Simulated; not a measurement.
Elements on the sites of an ideal wurtzite lattice, at a guessed lattice constant:

```
Mg Zn Cd Te
1.0
     0.00000    0.00000    7.34644
     0.00000    7.85457    0.00000
   -11.33710   -3.92729    0.00000
Mg Zn Cd Te
7 1 2 10
Direct
  0.00000 0.53333 0.40000
  0.00000 0.13333 0.60000
  0.00000 0.93333 0.20000
  0.50000 0.26667 0.20000
  0.50000 0.86667 0.40000
  0.50000 0.06667 0.80000
  0.50000 0.66667 0.00000
  0.00000 0.73333 0.80000
  0.00000 0.33333 0.00000
  0.50000 0.46667 0.60000
  0.37800 0.73333 0.80000
  0.37800 0.53333 0.40000
  0.37800 0.13333 0.60000
  0.37800 0.33333 0.00000
  0.37800 0.93333 0.20000
  0.87800 0.46667 0.60000
  0.87800 0.26667 0.20000
  0.87800 0.86667 0.40000
  0.87800 0.06667 0.80000
  0.87800 0.66667 0.00000
```

Cell and atoms were relaxed without symmetry on coarser meshes and computed once more. These are results of DFT PBE, scalar-relativistic, plane waves, PAW, not measurements.

Plane waves to 420 eV, a k mesh through Γ of 3×3×2 on the computed 20-atom cell and Gaussian smearing (0.02 eV); no spin polarisation.

The relaxation ran on 2×2×1 (shifted) k points with a smearing of 0.1 eV, from sites shaken by 0.02 Å.

Q: What does the relaxation give?

A: A volume of 34.29 Å³/atom and a gap on the mesh of 1.80 eV. It lies 0.75 eV/atom below the elements' standard states (static lattices, no corrections for gases). The atoms leave their sites by 0.07 Å (root mean square) and 0.14 Å at most, and the cell stretches by up to 1.1 % at fixed volume.

```
CELL_PARAMETERS angstrom
-0.00068 -0.00009 7.50603
-0.05674 7.93069 -0.00009
-11.49125 -3.88345 0.00110
ATOMIC_POSITIONS crystal
Mg 0.00126 0.53709 0.40477
Mg 0.00129 0.13225 0.60175
Mg 0.00215 0.93250 0.19681
Mg 0.50200 0.26626 0.19901
Mg 0.50261 0.86649 0.39846
Mg 0.50028 0.06305 0.79925
Mg 0.50056 0.66848 0.99761
Zn 0.00115 0.73296 0.80069
Cd 0.00166 0.33137 0.99741
Cd 0.50279 0.46974 0.60272
Te 0.35994 0.73535 0.80128
Te 0.37655 0.53224 0.39676
Te 0.37655 0.12722 0.59843
Te 0.38397 0.33270 0.99751
Te 0.37763 0.93190 0.19777
Te 0.88525 0.47584 0.61046
Te 0.87698 0.27066 0.20488
Te 0.87798 0.86976 0.39966
Te 0.87719 0.05092 0.79845
Te 0.87784 0.67288 0.99273
```

Spin-orbit coupling is left out, which matters for the bands of heavy elements. An odd mesh misses points on the zone edge, so a gap read on it can be too wide.

Cost: 2 runs of about 8.2 core-minutes in all (earlier runs that led there not counted), on Arm Neoverse V1 (shared hosts).